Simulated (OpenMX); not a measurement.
Runs of OpenMX 3.8.5 on TePd. It takes space group P-6m2 (No. 187, hexagonal). Conventional cell: a = 4.035 Å, b = 4.035 Å, c = 3.938 Å, α = 90.00°, β = 90.00°, γ = 120.00°. Pd (site symmetry -6m2) is surrounded by 6 Te at 3.05 Å. Around Te (site symmetry -6m2) lie 6 Pd at 3.05 Å. Measurements of this composition are mostly on another form, of space group No. 194.

```tsv
cell	gap on the mesh (eV)	pressure (GPa)
P-6m2, 27.76 Å³/atom	none	-10.0
P-6m2, 25.54 Å³/atom	none	-6.9
P-6m2, 26.65 Å³/atom	none	(b)
P-6m2, 28.87 Å³/atom	none	(a)
P-6m2, 24.43 Å³/atom	none	-4.4
```

Alike in all rows: task single point; level PBE; potentials or basis OpenMX 2013 PBE set, Pd7.0-s3p2d2, Te7.0-s3p2d2f1, grid cutoff 500 Ry; no spin polarisation; k mesh 7 × 7 × 5; smearing fermi-dirac 0.05 eV.

Fill in the values left out.

(a) -10.8; (b) -8.7.

Caveats: the basis has few d functions beyond the semicore shells, which can make volumes several per cent too large; the basis of atomic orbitals isn't converged, which shifts pressures, moduli and gaps.

A k mesh can miss the band edges, and the runs leave out spin-orbit coupling on Pd, Te.

A gap of «none» marks a metal or a gap under the smearing width.

Time and hardware: 5 timed runs behind this (PBE single point; inputs of 2 atoms) took 65 to 68 s of wall time each (median 67 s), on one thread of Arm Neoverse V2. Launch command: `openmx TePd.dat -nt 1 > TePd.std`. The hosts were shared with other jobs, which can slow a run.
